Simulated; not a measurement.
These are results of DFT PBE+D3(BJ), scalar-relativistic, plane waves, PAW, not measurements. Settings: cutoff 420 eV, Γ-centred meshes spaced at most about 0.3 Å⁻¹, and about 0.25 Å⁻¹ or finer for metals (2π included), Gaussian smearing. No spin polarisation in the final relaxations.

These are static total energies at zero pressure. All come from trial cells, and lower structures may exist.

Question: These unrelaxed guesses for H₂Cl₃ are each relaxed within their symmetry. Order them by the energy at which they end, lowest first.
1.

```
H Cl
1.0
     4.32735    0.00000    0.00000
    -2.16368    3.74760    0.00000
     0.00000    0.00000    7.22927
H Cl
2 3
Direct
  0.33333 0.66667 0.30688
  0.33333 0.66667 0.69312
  0.66667 0.33333 0.00000
  0.66667 0.33333 0.61943
  0.66667 0.33333 0.38057
```

2.

```
H Cl
1.0
     4.10086    0.00000    0.00000
    -2.05043    3.55145    0.00000
     0.00000    0.00000    6.38866
H Cl
2 3
Direct
  0.66667 0.33333 0.75276
  0.33333 0.66667 0.24724
  0.66667 0.33333 0.35445
  0.33333 0.66667 0.64555
  0.00000 0.00000 0.00000
```

3.

```
H Cl
1.0
    -1.80314    2.54306    5.60133
     1.80314   -2.54306    5.60133
     1.80314    2.54306   -5.60133
H Cl
2 3
Direct
  0.66101 0.16101 0.50000
  0.33899 0.83899 0.50000
  0.50000 0.50000 0.00000
  0.18043 0.18043 0.00000
  0.81957 0.81957 0.00000
```

4.

```
H Cl
1.0
     3.17497   -3.44996    0.00000
     3.17497    3.44996    0.00000
     0.00000    0.00000    4.84363
H Cl
2 3
Cartesian
  4.7418 0.0000 0.0000
  1.6081 0.0000 0.0000
  3.1750 -1.3355 2.4218
  3.1750 1.3355 2.4218
  0.0000 0.0000 0.0000
```

Answer: 3 (ends in Immm, 0 meV/atom), 4 (ends in Cmmm, 129 meV/atom), 2 (ends in P-3m1, 169 meV/atom), 1 (ends in P-6m2, 218 meV/atom).

In Immm, Cmmm, P-3m1, P-6m2 an odd number of electrons in the primitive cell allows no gap without spin; a larger cell or a magnetic state could open one. With hydrogen, zero-point motion can shift such differences by 10 meV/atom or more. A magnetic state wasn't ruled out in cells without spin, among them Immm, Cmmm, P-3m1, P-6m2. Cells relaxed within their symmetry can be saddle points. Some types were kept out of the candidates beforehand, so the set may lack a known form.

Timing: 4 of the runs behind this (PBE+D3(BJ) cell relaxation; inputs of 5 atoms) took 63 s to 8.6 min of wall time each, on one thread of Intel Xeon at 2.5 GHz (Skylake/Cascade Lake). Launch command: `dft run input.yaml --threads 1 --pin off --max-ram 2560MiB --backend cpu --events-out ev --progress --plain --runs-dir out`. The hosts were shared, so the times are rough. The program was a development build.
